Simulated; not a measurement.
Geometry optimisation: input, command and trajectory.

```yaml
crystal:
  lattice:
    - [4.9245618327, 0.0, 0.0]
    - [0.0, 4.9245618327, 0.0]
    - [0.0, 0.0, 4.9245618327]
  atoms:
    - { symbol: Ta, position: [0.0, 0.5, 0.25] }
    - { symbol: Ta, position: [0.0, 0.5, 0.75] }
    - { symbol: Ta, position: [0.25, 0.0, 0.5] }
    - { symbol: Ta, position: [0.75, 0.0, 0.5] }
    - { symbol: Ta, position: [0.5, 0.75, 0.0] }
    - { symbol: Ta, position: [0.5, 0.25, 0.0] }
    - { symbol: Be, position: [0.0, 0.0, 0.0] }
    - { symbol: Be, position: [0.5, 0.5, 0.5] }
basis:
  ecutwfc: 420
kpoints:
  mp_grid: { grid: [4, 4, 4] }
hamiltonian:
  xc: pbe
scf:
  occupations: { method: gaussian, width: 0.1 }
  lower_state_search: "off"
output:
  forces: true
  stress: true
  eigenvalues: true
relax:
  adjacent_minimum: "off"
  f_tol: 0.04
  max_steps: 70
  cell: { stress_tol: 0.4 }
```

```bash
dft run input.yaml --threads 1 --pin off --max-ram 2560MiB --backend cpu --events-out ev --progress --plain --runs-dir out
```

These are results of DFT PBE, scalar-relativistic, plane waves, PAW, not measurements.

Of 5 frames 5 are shown, positions in Å and forces in eV/Å; the SCF threshold varies from step to step. Steps run on the plane waves of an earlier cell, with a Pulay correction in the pressure. The basis is chosen afresh for the last frame, the zero of the energies, and at times for earlier ones too; energy and pressure step there, also at an unchanged geometry.

```xyz
8
Lattice="4.9246 0.0000 0.0000 0.0000 4.9246 0.0000 0.0000 0.0000 4.9246" Properties=species:S:1:pos:R:3:forces:R:3 pbc="T T T" step=1 free_energy_over_end_meV_per_atom=78.79 pressure_GPa=19.08
Ta    0.0000    2.4623    1.2311    0.0000    0.0000    0.0000
Ta    0.0000    2.4623    3.6934    0.0000    0.0000    0.0000
Ta    1.2311    0.0000    2.4623    0.0000    0.0000    0.0000
Ta    3.6934    0.0000    2.4623    0.0000    0.0000    0.0000
Ta    2.4623    3.6934    0.0000    0.0000    0.0000    0.0000
Ta    2.4623    1.2311    0.0000    0.0000    0.0000    0.0000
Be    0.0000    0.0000    0.0000    0.0000    0.0000    0.0000
Be    2.4623    2.4623    2.4623    0.0000    0.0000    0.0000
8
Lattice="5.1646 0.0000 0.0000 0.0000 5.1646 0.0000 0.0000 0.0000 5.1646" Properties=species:S:1:pos:R:3:forces:R:3 pbc="T T T" step=2 free_energy_over_end_meV_per_atom=23.28 pressure_GPa=-7.93
Ta    0.0000    2.5823    1.2912    0.0000    0.0000    0.0000
Ta    0.0000    2.5823    3.8735    0.0000    0.0000    0.0000
Ta    1.2912    0.0000    2.5823    0.0000    0.0000    0.0000
Ta    3.8735    0.0000    2.5823    0.0000    0.0000    0.0000
Ta    2.5823    3.8735    0.0000    0.0000    0.0000    0.0000
Ta    2.5823    1.2912    0.0000    0.0000    0.0000    0.0000
Be    0.0000    0.0000    0.0000    0.0000    0.0000    0.0000
Be    2.5823    2.5823    2.5823    0.0000    0.0000    0.0000
8
Lattice="5.0893 0.0000 0.0000 0.0000 5.0893 0.0000 0.0000 0.0000 5.0893" Properties=species:S:1:pos:R:3:forces:R:3 pbc="T T T" step=3 free_energy_over_end_meV_per_atom=1.26 pressure_GPa=-1.22
Ta    0.0000    2.5447    1.2723    0.0000    0.0000    0.0000
Ta    0.0000    2.5447    3.8170    0.0000    0.0000    0.0000
Ta    1.2723    0.0000    2.5447    0.0000    0.0000    0.0000
Ta    3.8170    0.0000    2.5447    0.0000    0.0000    0.0000
Ta    2.5447    3.8170    0.0000    0.0000    0.0000    0.0000
Ta    2.5447    1.2723    0.0000    0.0000    0.0000    0.0000
Be    0.0000    0.0000    0.0000    0.0000    0.0000    0.0000
Be    2.5447    2.5447    2.5447    0.0000    0.0000    0.0000
8
Lattice="5.0776 0.0000 0.0000 0.0000 5.0776 0.0000 0.0000 0.0000 5.0776" Properties=species:S:1:pos:R:3:forces:R:3 pbc="T T T" step=4 free_energy_over_end_meV_per_atom=0.77 pressure_GPa=-0.04
Ta    0.0000    2.5388    1.2694    0.0000    0.0000    0.0000
Ta    0.0000    2.5388    3.8082    0.0000    0.0000    0.0000
Ta    1.2694    0.0000    2.5388    0.0000    0.0000    0.0000
Ta    3.8082    0.0000    2.5388    0.0000    0.0000    0.0000
Ta    2.5388    3.8082    0.0000    0.0000    0.0000    0.0000
Ta    2.5388    1.2694    0.0000    0.0000    0.0000    0.0000
Be    0.0000    0.0000    0.0000    0.0000    0.0000    0.0000
Be    2.5388    2.5388    2.5388    0.0000    0.0000    0.0000
8
Lattice="5.0776 0.0000 0.0000 0.0000 5.0776 0.0000 0.0000 0.0000 5.0776" Properties=species:S:1:pos:R:3:forces:R:3 pbc="T T T" step=5 free_energy_over_end_meV_per_atom=0.00 pressure_GPa=0.00
Ta    0.0000    2.5388    1.2694    0.0000    0.0000    0.0000
Ta    0.0000    2.5388    3.8082    0.0000    0.0000    0.0000
Ta    1.2694    0.0000    2.5388    0.0000    0.0000    0.0000
Ta    3.8082    0.0000    2.5388    0.0000    0.0000    0.0000
Ta    2.5388    3.8082    0.0000    0.0000    0.0000    0.0000
Ta    2.5388    1.2694    0.0000    0.0000    0.0000    0.0000
Be    0.0000    0.0000    0.0000    0.0000    0.0000    0.0000
Be    2.5388    2.5388    2.5388    0.0000    0.0000    0.0000
```

The start puts this composition into another compound's structure type, which needn't suit it. At the end the space group is Pm-3n (tolerance 0.05 Å).

Time: 20 s on 1 thread of Arm Neoverse V1, on a shared host, peak memory 0.39 GiB.

The k mesh is coarse. Spin–orbit coupling is left out, which can shift energies with elements as heavy as these.